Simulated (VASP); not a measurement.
Crystal: TiI2.

```
Ti I
1.0
     0.00000    3.66704    3.66704
     3.66704    0.00000    3.66704
     3.66704    3.66704    0.00000
Ti I
1 2
Direct
  0.00000 0.00000 0.00000
  0.25000 0.25000 0.25000
  0.75000 0.75000 0.75000
```

The cell comes from a database or a generator and needn't be the stable form of this composition.

```yaml
Program: VASP 6.6.1
Task: relaxation of cell and atoms
Functional: PBE
Potentials_or_basis: VASP PAW PBE potentials, release 64 (Ti_sv_GW, I_GW)
Cutoff: 600 eV
k_mesh: 6 × 6 × 6
Occupations: fermi-dirac, width 0.05 eV
Spin: no spin polarisation
```

At the start: pressure -3.0 GPa; volume 32.87 Å³/atom.

Question: How do energy, volume and symmetry change on relaxing?

Answer: Over 3 steps the energy falls by 30.7 meV/atom and the volume is 29.94 Å³/atom (-8.9 %); space group Fm-3m (No. 225, to 0.05 Å).

The path:
```
step  energy change (eV)  largest force (eV/Å)  pressure (GPa)  volume (Å³)
   1              0.0000                0.0000           -3.05        98.62
   2             -0.0922                0.0000           -0.07        89.97
   3             -0.0922                0.0000           -0.02        89.82
```

Final structure:
```xyz
3
Lattice="0.0000 3.5545 3.5545 3.5545 0.0000 3.5545 3.5545 3.5545 0.0000" Properties=species:S:1:pos:R:3 pbc="T T T"
Ti    0.0000    0.0000    0.0000
I     1.7772    1.7772    1.7772
I     5.3317    5.3317    5.3317
```

Time and hardware: the PBE cell relaxation behind this (3 atoms in its input) took 66 s on one MPI rank of Intel Xeon 6975P-C (Granite Rapids). Launch command: `mpirun -np 1 vasp_std > vasp.out`. The host was shared with other jobs, which can slow a run.
